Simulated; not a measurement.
Input and steps of a relaxation of cell and atoms on AlGaN2, ordered on the wurtzite lattice (Cm) with 8 atoms a cell (a plane-wave code, r2SCAN). It starts from the PBE minimum.

```yaml
crystal:
  lattice:
    - [5.8271702921, -1.586905926, -0.0172995312]
    - [5.8271702921, 1.586905926, -0.0172995312]
    - [-2.5725742396, 0.0, 4.8509040647]
  atoms:
    - { symbol: Al, position: [0.9999603073, 0.9999603073, 0.3340911024] }
    - { symbol: Al, position: [0.2524276647, 0.2524276647, 0.9199517123] }
    - { symbol: "N", position: [0.8127803951, 0.8127803951, 0.1399702502] }
    - { symbol: "N", position: [0.0659241834, 0.0659241834, 0.724829671] }
    - { symbol: Ga, position: [0.5017052744, 0.5017052744, 0.833557469] }
    - { symbol: Ga, position: [0.7492114578, 0.7492114578, 0.4158100283] }
    - { symbol: "N", position: [0.3106723656, 0.3106723656, 0.6501982694] }
    - { symbol: "N", position: [0.5573183516, 0.5573183516, 0.2315914974] }
kpoints:
  mp_grid: { grid: [8, 8, 6] }
hamiltonian:
  xc: r2scan
scf:
  occupations: { method: fermi_dirac, width: 0.02 }
relax:
  f_tol: 0.005
  cell: {}
```

The trajectory has 5 recorded frames, each with positions in Å and forces in eV/Å. Some frames, the last among them, repeat a geometry solved again on a basis re-selected at its cell; pressure is positive in compression.

Step 1: energy 0.0 meV/atom from step 1, largest force component 0.088 eV/Å, pressure -5.39 GPa
```xyz
8
Lattice="5.8272 -1.5869 -0.0173 5.8272 1.5869 -0.0173 -2.5726 0.0000 4.8509" Properties=species:S:1:pos:R:3:forces:R:3 pbc="T T T"
Al   10.7944    0.0000    1.5860    0.0086    0.0000    0.0009
Al    0.5752    0.0000    4.4539   -0.0009    0.0000   -0.0183
N     9.1123    0.0000    0.6509   -0.0562    0.0000    0.0476
N    -1.0964    0.0000    3.5138   -0.0881    0.0000    0.0364
Ga    3.7027    0.0000    4.0261   -0.0096    0.0000    0.0028
Ga    7.6619    0.0000    1.9911    0.0024    0.0000    0.0195
N     1.9480    0.0000    3.1433    0.0561    0.0000   -0.0530
N     5.8994    0.0000    1.1041    0.0876    0.0000   -0.0359
```

Step 2: energy -4.6 meV/atom from step 1, largest force component 0.015 eV/Å, pressure -2.27 GPa
```xyz
8
Lattice="5.7932 -1.5785 -0.0186 5.7932 1.5785 -0.0186 -2.5587 0.0000 4.8255" Properties=species:S:1:pos:R:3:forces:R:3 pbc="T T T"
Al   10.7323    0.0000    1.5751    0.0021    0.0000   -0.0004
Al    0.5698    0.0000    4.4291    0.0023    0.0000   -0.0039
N     9.0573    0.0000    0.6463   -0.0102    0.0000    0.0072
N    -1.0952    0.0000    3.4960   -0.0142    0.0000    0.0047
Ga    3.6792    0.0000    4.0040   -0.0021    0.0000    0.0045
Ga    7.6185    0.0000    1.9794   -0.0004    0.0000    0.0001
N     1.9370    0.0000    3.1243    0.0074    0.0000   -0.0068
N     5.8685    0.0000    1.0959    0.0150    0.0000   -0.0054
```

Step 3: energy -5.5 meV/atom from step 1, largest force component 0.006 eV/Å, pressure +0.10 GPa
```xyz
8
Lattice="5.7714 -1.5720 -0.0185 5.7714 1.5720 -0.0185 -2.5491 0.0000 4.8062" Properties=species:S:1:pos:R:3:forces:R:3 pbc="T T T"
Al   10.6920    0.0000    1.5689    0.0006    0.0000    0.0028
Al    0.5675    0.0000    4.4113    0.0029    0.0000   -0.0037
N     9.0228    0.0000    0.6442    0.0027    0.0000   -0.0026
N    -1.0918    0.0000    3.4825    0.0060    0.0000   -0.0026
Ga    3.6651    0.0000    3.9884   -0.0022    0.0000   -0.0033
Ga    7.5901    0.0000    1.9710   -0.0017    0.0000    0.0033
N     1.9301    0.0000    3.1115   -0.0028    0.0000    0.0044
N     5.8473    0.0000    1.0914   -0.0056    0.0000    0.0019
```

Step 4: energy -5.5 meV/atom from step 1, largest force component 0.001 eV/Å, pressure 0.00 GPa
```xyz
8
Lattice="5.7719 -1.5724 -0.0186 5.7719 1.5724 -0.0186 -2.5494 0.0000 4.8071" Properties=species:S:1:pos:R:3:forces:R:3 pbc="T T T"
Al   10.6929    0.0000    1.5692   -0.0001    0.0000    0.0004
Al    0.5677    0.0000    4.4121    0.0002    0.0000    0.0004
N     9.0236    0.0000    0.6441   -0.0002    0.0000   -0.0003
N    -1.0917    0.0000    3.4831    0.0003    0.0000   -0.0005
Ga    3.6655    0.0000    3.9890    0.0002    0.0000   -0.0003
Ga    7.5906    0.0000    1.9714   -0.0002    0.0000   -0.0008
N     1.9302    0.0000    3.1121    0.0001    0.0000    0.0006
N     5.8475    0.0000    1.0915   -0.0004    0.0000    0.0004
```

Step 5: energy -5.4 meV/atom from step 1, largest force component 0.001 eV/Å, pressure 0.00 GPa
```xyz
8
Lattice="5.7719 -1.5724 -0.0186 5.7719 1.5724 -0.0186 -2.5494 0.0000 4.8071" Properties=species:S:1:pos:R:3:forces:R:3 pbc="T T T"
Al   10.6929    0.0000    1.5692   -0.0001    0.0000    0.0004
Al    0.5677    0.0000    4.4121    0.0003    0.0000    0.0004
N     9.0236    0.0000    0.6441   -0.0001    0.0000   -0.0003
N    -1.0917    0.0000    3.4831    0.0003    0.0000   -0.0006
Ga    3.6655    0.0000    3.9890    0.0002    0.0000   -0.0003
Ga    7.5906    0.0000    1.9714   -0.0003    0.0000   -0.0007
N     1.9302    0.0000    3.1121    0.0000    0.0000    0.0007
N     5.8475    0.0000    1.0915   -0.0005    0.0000    0.0004
```

In 4 steps the volume changed by -2.8 %; between the first SCF and the last, each on a basis chosen for its cell, the energy fell by 5.4 meV an atom. At the end: the symmetry is Cm (No. 8, monoclinic); a = 11.544 Å, b = 3.145 Å, c = 5.441 Å, β = 118.1° in the conventional setting, 10.89 Å³ an atom. Al is surrounded by 4 N at 1.89–1.91 Å; Al is surrounded by 4 N at 1.88–1.90 Å; N is surrounded by 3 Al at 1.90–1.91 Å and 1 Ga at 1.95 Å; N is surrounded by 2 Al at 1.89–1.90 Å and 2 Ga at 1.94 Å; Ga is surrounded by 4 N at 1.94 Å; Ga is surrounded by 4 N at 1.93–1.95 Å; N is surrounded by 1 Al at 1.88 Å and 3 Ga at 1.93–1.94 Å; N is surrounded by 2 Al at 1.89 Å and 2 Ga at 1.94–1.95 Å.

Run as `dft run input.yaml --threads 4 --pin off --max-ram 6451MiB --backend cpu --events-out ev --progress --plain --runs-dir out`. Wall time 67 s on 4 threads of Arm Neoverse V1, with other jobs on the host; peak host memory 0.91 GiB.

No spin polarisation. The prototype was imposed, so other structures may be more stable.
